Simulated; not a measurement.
Theory: DFT PBE, scalar-relativistic, plane waves, PAW. All cells share a 420 eV cutoff and Γ-centred k meshes spaced at most about 0.3 Å⁻¹ (about 0.25 or finer for metals, 2π included). No spin polarisation.

Temperature and zero-point effects are left out.

Compare these two cells of Zr4GeIr2, each relaxed at this level.

A.

```
CELL_PARAMETERS angstrom
4.46526 0.00000 0.00000
0.00000 4.46526 0.00000
0.00000 0.00000 7.10411
ATOMIC_POSITIONS crystal
Zr 0.00000 0.50000 0.26412
Zr 0.50000 0.00000 0.73588
Zr 0.00000 0.50000 0.73588
Zr 0.50000 0.00000 0.26412
Ge 0.50000 0.50000 0.00000
Ir 0.00000 0.00000 0.00000
Ir 0.50000 0.50000 0.50000
```

B.

```
CELL_PARAMETERS angstrom
3.73518 0.00000 0.00000
-1.86759 3.23476 0.00000
0.00000 0.00000 12.61267
ATOMIC_POSITIONS crystal
Zr 0.66667 0.33333 0.37163
Zr 0.33333 0.66667 0.62837
Zr 0.33333 0.66667 0.89011
Zr 0.66667 0.33333 0.10989
Ge 0.00000 0.00000 0.50000
Ir 0.00000 0.00000 0.23011
Ir 0.00000 0.00000 0.76989
```

Question: Which is lower in energy, and by how much?

Answer: A is lower, by 87 meV/atom. A has space group P4/mmm (No. 123), 20.2 Å³/atom and no gap on its mesh; B has space group P-3m1 (No. 164), 21.8 Å³/atom and no gap. Counting Ir or Zr atoms around Ge (for each partner element, those within 1.25 times its shortest distance or 1.15 times the sum of covalent radii, where it is the nearest in units of that sum or under 1.3; a plus sign parts groups by distance over the sum of covalent radii), A has Ge 8+6 and B has Ge 6. The denser one is the lower, and pressure would at first widen the difference. In A, Zr is surrounded by 4 Ir at 2.79–2.92 Å, 2 Ge at 2.92 Å, 4 Zr at 3.16 Å, 1 Zr at 3.35 Å and 1 Zr at 3.75 Å; around Ge lie 8 Zr at 2.92 Å, 4 Ir at 3.16 Å and 2 Ir at 3.55 Å; Ir on its first site has 8 Zr at 2.92 Å and 4 Ge at 3.16 Å; 1 more site not described. In B, around Zr on its first site lie 3 Ge at 2.70 Å, 3 Ir at 2.80 Å, 1 Zr at 3.30 Å and 9 Zr at 3.74–3.89 Å; Ge is surrounded by 6 Zr at 2.70 Å; around Ir lie 3 Zr at 2.64 Å and 3 Zr at 2.80 Å; 1 more site not described. Both come from invented guesses.

These runs have no spin–orbit coupling, which can matter for Ir. Cells relaxed within their symmetry can be saddle points.
